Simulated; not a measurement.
input.yaml

```yaml
crystal:
  lattice:
    - [5.2083761254, 0.0, 0.0]
    - [-2.6041880627, 4.5105860371, 0.0]
    - [0.0, 0.0, 3.1927345649]
  atoms:
    - { symbol: Sc, position: [0.0, 0.0, 0.0] }
    - { symbol: Sc, position: [0.3333333333, 0.6666666667, 0.5] }
    - { symbol: Sc, position: [0.6666666667, 0.3333333333, 0.5] }
hamiltonian:
  xc: pbe
  pseudopotentials:
    kind: paw
    paw:
      Sc: "pseudopotentials/Sc.paw"
basis:
  ecutwfc: 420
  fft_grid_basis: typed
kpoints:
  mp_grid: { grid: [7, 7, 10], shift: [0, 0, 0] }
magnetization:
  spin_polarized: false
scf:
  occupations: { method: fermi_dirac, width: 0.1 }
relax:
  max_steps: 60
  f_tol: 0.01
  cell: {}
```

and its output:

```
Engine: dft, x86_64-unknown-linux-gnu
Pseudopotentials: kind: paw
Pseudopotential: Sc, paw, valence charge 11, recommended cutoff 420 eV (normal) 
Functional definition: PBE
  parameter kappa = 0.804
  parameter beta = 0.06672455060314922
  exchange = pbe_x(kappa = kappa, mu = beta*pi^2/3)
  correlation = pbe_c(beta = beta)
Crystal: 3 atoms, lattice volume = 75.006 Å³
Basis set: ecut = 420 eV, 1421 PW (Γ), exchange–correlation on 72×72×48 points (8 copies of the dense FFT grid, shifted against one another)
Bands: 21, of which v1, the nominal top of the filled ones, is band 17 counted from 1 (16 counted from 0)
Symmetry: 24 space group operations
Space group: P6/mmm (ITA 191), of the structure as read, at distance tolerance 4.2e-5 Å
k-points: 48 of 490
Non-local potential: Sc, projectors of the file, l = 0: 3, l = 1: 2, l = 2: 3, l = 3: 1
PAW form: soft (Blöchl's): semilocal exchange-correlation on the pseudo side does not see the compensation charge
PAW one-centre angular grid: Sc, 590 points (default); XC on 64 Gauss nodes
Initial density: superposition of atomic densities (neutral atoms: chi_scale 0, normalization atom), corrected by the library's trained network
Initial wavefunctions: pseudopotential atomic-orbital guess
Functional: x = pbe(κ = 0.804, μ = 0.2195149727645171), c = pbe(β = 0.06672455060314922)
SCF iter   1: F=—  HF=-6407.339346 eV  |F-HF|=—  |Δ(HF+E_count)|=         —  Δρ=2.93e-3  dr2=9.20e-3  ethr=1.77e-3  ⟨swp⟩=3.8  Hψ=3654  notcnv=0
SCF iter   2: F=—  HF=-6407.338751 eV  |F-HF|=—  |Δ(HF+E_count)|=   5.95e-4  Δρ=1.81e-3  dr2=3.93e-3  ethr=2.79e-5  ⟨swp⟩=1.0  Hψ=1394  notcnv=0
SCF iter   3: F=—  HF=-6407.338731 eV  |F-HF|=—  |Δ(HF+E_count)|=   2.00e-5  Δρ=1.83e-4  dr2=3.41e-5  ethr=1.19e-5  ⟨swp⟩=1.9  Hψ=1190  notcnv=0
SCF iter   4: F=—  HF=-6407.338751 eV  |F-HF|=—  |Δ(HF+E_count)|=   2.04e-5  Δρ=6.01e-5  dr2=5.92e-6  ethr=1.03e-7  ⟨swp⟩=2.0  Hψ=1266  notcnv=0
iter 5 did not close the SCF: its close was put off for the readings that it lacked (scf_convergence_deferred on its scf_iter line)
SCF iter   5: F=-6407.338751 eV  HF=-6407.338751 eV  |F-HF|=1.32e-8  |Δ(HF+E_count)|=   4.25e-7  Δρ=6.03e-6  dr2=3.24e-8  ethr=1.79e-8  ⟨swp⟩=2.0  Hψ=1199  notcnv=0
SCF iter   6: F=-6407.338751 eV  HF=-6407.338751 eV  |F-HF|=1.50e-9  |Δ(HF+E_count)|=   7.83e-9  Δρ=1.20e-6  dr2=2.31e-9  ethr=9.83e-11  ⟨swp⟩=2.0  Hψ=3095  notcnv=0
SCF 1 converged in 6 iterations: F = -6407.338751 eV  dr2 = 2.31e-9
relax step   1: F+E_penalty+E_count = -6407.33875085 eV  Δ(F+E_penalty+E_count) = +0.000e0 eV  max|allowed force component| = 5.551e-17 eV/Å  Δτ_max = 0.0000 Å  P = -0.900 GPa  Ω = 75.006 Å³  (6 SCF iters, dr2 threshold 1.00e-7 eV, accepted)
...
Initial wavefunctions: pseudopotential atomic-orbital guess (no wavefunctions were taken with the density)
iter 1 solved again at ethr=2.61e-9 eV; its pass at ethr=3.10e-3 eV (dr2=8.60e-7 eV) is discarded
SCF iter   1: F=—  HF=-6407.348465 eV  |F-HF|=—  |Δ(HF+E_count)|=         —  Δρ=3.19e-5  dr2=9.42e-8  ethr=2.61e-9  ⟨swp⟩=3.5  Hψ=6804  notcnv=0
SCF iter   2: F=—  HF=-6407.348478 eV  |F-HF|=—  |Δ(HF+E_count)|=   1.30e-5  Δρ=1.54e-5  dr2=2.13e-8  ethr=2.85e-10  ⟨swp⟩=2.0  Hψ=1784  notcnv=0
SCF iter   3: F=—  HF=-6407.348478 eV  |F-HF|=—  |Δ(HF+E_count)|=   3.64e-8  Δρ=1.34e-6  dr2=6.17e-10  ethr=6.46e-11  ⟨swp⟩=2.9  Hψ=1888  notcnv=0
SCF iter   4: F=—  HF=-6407.348478 eV  |F-HF|=—  |Δ(HF+E_count)|=  1.51e-10  Δρ=3.03e-7  dr2=3.85e-11  ethr=1.87e-12  ⟨swp⟩=2.5  Hψ=1780  notcnv=0
iter 5 did not close the SCF: its close was put off for the readings that it lacked (scf_convergence_deferred on its scf_iter line)
SCF iter   5: F=-6407.348478 eV  HF=-6407.348478 eV  |F-HF|=7.28e-12  |Δ(HF+E_count)|=  1.64e-11  Δρ=9.65e-8  dr2=1.27e-11  ethr=1.00e-12  ⟨swp⟩=1.2  Hψ=1020  notcnv=0
SCF iter   6: F=-6407.348478 eV  HF=-6407.348478 eV  |F-HF|=0.00e0  |Δ(HF+E_count)|=    0.00e0  Δρ=2.38e-8  dr2=3.29e-13  ethr=1.00e-12  ⟨swp⟩=3.0  Hψ=3799  notcnv=0
SCF 5 converged in 6 iterations: F = -6407.348478 eV  dr2 = 3.29e-13
relax step   5: F+E_penalty+E_count = -6407.34847823 eV  Δ(F+E_penalty+E_count) = +1.941e-4 eV  max|allowed force component| = 7.401e-17 eV/Å  Δτ_max = 0.0000 Å  P = -0.000 GPa  Ω = 73.649 Å³  stress off target by 5.13e-4 GPa  SCF on the basis re-selected at this cell (its energy is not comparable with the rows above)  (6 SCF iters)
basis re-selected at this cell: Δ(F+E_penalty+E_count) = +1.941e-4 eV, ΔP = +0.000 GPa vs the last step (what re-selecting the basis moved, of the pressure what is left beyond the Pulay correction that the steps carried, after the strain that the cell walked since its last selection, with what the two solves' SCF thresholds leave and, on support functions, any second-order correction that the steps lacked; it is no measure of the basis error at this ecutwfc). This SCF's stress stands 5.13e-4 GPa from its target on what of the cell is left free (relax.cell.stress_tol is 5.00e-2 GPa) and its largest allowed force component is 7.40e-17 eV/Å (relax.f_tol is 1.00e-2 eV/Å): within both
SCF converged after 6 iterations
Free energy (F): -6407.348478 eV
Harris-Foulkes:  -6407.348478 eV  (|F-HF|=0.00e0)
Internal energy: -6407.153609 eV  (E = F + TS)
E sigma→0 (E₀):  -6407.251044 eV
Entropy (-TS):   -0.194869 eV (-64.956 meV/atom)
Fermi energy:    9.256860 eV
--- Per-component energies (eV) ---
  E_band       = -505.468925
  E_kinetic    = 781.205507
  E_local      = -2533.091036  (includes V_loc(G=0)·N_el)
  E_nonlocal   = 250.089571
  E_hartree    = 865.529240
  E_xc         = -312.172672
  E_vxc        = -386.344912  (∫ρ·V_xc dr)
  E_paw        = -2866.612844  (= ΣΔE_a)
  E_vpaw       = -348.386554  (= ΣTr[D̂ρ^β])
  E_aug_tail   = 0.000029  (compensation charges beyond the density's cutoff)
  E_ewald      = -2592.101404
  E_smearing   = -0.194869  (= −TS)
  E_closure    = 0.000000  (closes the sum)
  Σ components = -6407.348478   (vs F -6407.348478, Δ=0.00e0)
--- Forces (eV/Å), atoms counted from 1 ---
  atom   1  Sc    -0.00000000    -0.00000000     0.00000000
  atom   2  Sc     0.00000000     0.00000000     0.00000000
  atom   3  Sc     0.00000000    -0.00000000    -0.00000000
  max |Σ_I F_I| component: 3.16e-30 eV/Å
--- Stress (GPa, compression-positive) ---
       -0.000513       0.000000       0.000000
        0.000000      -0.000513      -0.000000
        0.000000      -0.000000       0.000352
  P = ⅓ Tr σ = -0.0002 GPa (-0.002 kbar)
--- Relaxed structure (4 steps of the walk, 4 accepted, 1 SCFs on fresh bases) ---
  F+E_penalty+E_count = -6407.34847823 eV   max|allowed force component| = 7.401e-17 eV/Å   (the final SCF, on the basis selected at the relaxed cell)
  cell:  # Å, volume = 73.6487 Å³
    - [5.13964474378506, 0.0, 0.0]
    - [-2.56982237189253, 4.451062914545023, 0.0]
    - [0.0, 0.0, 3.2193483776031946]
  atoms:
    - { symbol: Sc, position: [-1.5130764142066507e-35, -5.337249773517938e-35, 0.0] }
    - { symbol: Sc, position: [0.3333333333333333, 0.6666666666666666, 0.5] }
    - { symbol: Sc, position: [0.6666666666666666, 0.3333333333333333, 0.5] }
```

Command:

```sh
dft run input.yaml --threads 1 --pin off --max-ram 3584MiB --backend cpu --events-out ev --progress --plain --runs-dir out
```

On 1 thread of Intel(R) Xeon(R) Platinum 8259CL CPU @ 2.50GHz (Skylake/Cascade Lake) (shared host) this took about 28 s of wall time and 25 s of CPU time.
